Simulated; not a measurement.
All numbers below come from DFT PBE, scalar-relativistic, plane waves, PAW. Settings: cutoff 420 eV, Γ-centred meshes spaced at most about 0.3 Å⁻¹, and about 0.25 Å⁻¹ or finer for metals (2π included), Gaussian smearing. No spin polarisation.

Each guess is relaxed in cell and atoms at zero pressure, on a coarse mesh first where it starts far from rest and then on a converged one. The steps can't lower the symmetry of the start, but it can rise. Energies are static (0 K, no zero-point motion).

Two unrelaxed guesses for Si5W:

A.

```
Si W
1.0
     0.00000    3.56541    3.56541
     3.56541    0.00000    3.56541
     3.56541    3.56541    0.00000
Si W
5 1
Direct
  0.37500 0.37500 0.87500
  0.37500 0.87500 0.37500
  0.87500 0.37500 0.37500
  0.37500 0.37500 0.37500
  0.75000 0.75000 0.75000
  0.00000 0.00000 0.00000
```

B.

```
Si W
1.0
    -3.14901    3.14901    2.43375
     3.14901   -3.14901    2.43375
     3.14901    3.14901   -2.43375
Si W
5 1
Direct
  0.50000 0.16881 0.66881
  0.50000 0.83119 0.33119
  0.16881 0.50000 0.66881
  0.83119 0.50000 0.33119
  0.00000 0.00000 0.00000
  0.50000 0.50000 0.00000
```

Question: Do they relax into the same structure? If not, which is lower?

Answer: No. A ends lower, by 91 meV/atom. A: F-43m at 15.1 Å³/atom → F-43m at 14.0 Å³/atom; B: I4/mmm at 16.1 Å³/atom → I4/mmm at 19.8 Å³/atom. Counting Si atoms around W (those within 1.25 times the shortest such distance or 1.15 times the sum of covalent radii, 1.27 where that leaves under three), the end of A has W 16 and the end of B has W 6. The end of A holds Si–Si bonds in all directions (shortest 2.45 Å); the end of B holds Si–Si pairs (shortest 2.26 Å). End of A. Conventional cell: a = 6.951 Å. Around Si on a site of symmetry 3m lie 6 Si at 2.45–2.47 Å, 3 Si at 2.88 Å and 3 W at 2.88 Å; Si on a site of symmetry -43m is surrounded by 12 Si at 2.88 Å and 4 W at 3.01 Å; W has 16 Si at 2.88–3.01 Å. End of B. Conventional cell: a = 7.098 Å, c = 4.723 Å. Si on a site of symmetry m2m has 1 Si at 2.26 Å, 1 W at 2.42 Å and 4 Si at 2.85 Å; Si on a site of symmetry 4/mmm has 2 W at 2.36 Å; around W lie 6 Si at 2.36–2.42 Å.

Ends held by symmetry can be saddle points. Neither end is the lowest form computed: that has Si and W ordered on hcp sites, space group P-62m (No. 189) and lies 0.36 eV/atom below the better end. Even the lowest of the cells shown lies +0.60 eV/atom against the elements. These runs have no spin–orbit coupling, which can matter for W.

Some types were kept out of the candidates beforehand, so the set may lack a known form.
